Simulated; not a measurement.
ZrO: reading a single point

```
Zr O
1.0
     0.02704    2.43637    2.35729
     2.38778    0.02579    2.35854
     2.34422    2.39406    0.06936
Zr O
1 1
Direct
  0.94575 0.92696 0.12170
  0.25847 0.20526 0.28049
```

Method: PBE, no spin polarisation; PAW, plane waves to 420 eV, 7×7×7 (shifted by 0.5, 0, 0 steps) mesh, gaussian occupations (width 0.09 eV), atoms fixed.

(1) Describe some of the short contacts.

(2) Is it stable against the elements?

(3) Which atom feels the largest force, and which way?

(4) Is there a gap?

(5) Is the cell too large or too small?

Origin: a cell with some sites substituted, so it need not be a known compound. Caveats: many states at the Fermi level without spin polarisation, so a magnetic state may lie lower; the k mesh is coarse if the cell is a metal; atoms or cell far from equilibrium.

Answers

(1) Zr–O at 1.90 Å: least valence density 1.07 e/Å³ and ELF 0.30 there. Both are smooth PAW fields, read partly inside the augmentation spheres.

(2) -1.86 eV an atom against the elements' usual phases (free molecules for gases, crystals otherwise, with no correction for O₂ or N₂), so it is bound against them; other compounds may still compete. Relaxing would lower it.

(3) The largest is on O2 (and as large on other atoms): 1.88 eV/Å, components (0.61, -0.93, -1.52). It makes 156° with the line to a nearest neighbour, Zr1 at 1.90 Å, pointing away from it.

(4) It is a metal, with about 1.1 states/eV a cell as the mean within 0.25 eV of the Fermi level, mostly Zr d (76 %) and O p (13 %).

(5) The pressure is 42.7 GPa (compression positive), so with the atoms held at these fractions the cell would first expand; the forces are large, so a full relaxation may end otherwise. The principal stresses 26.2, 38.1, 63.9 GPa differ, so its shape would change too.

The run behind this (2 atoms in its input) took 22 s of wall time on 2 threads (processor not recorded). Launch command: `dft run input.yaml --threads 2 --pin off --max-ram 2560MiB --backend cpu --events-out ev --progress --plain --runs-dir out`. The program was a development build.
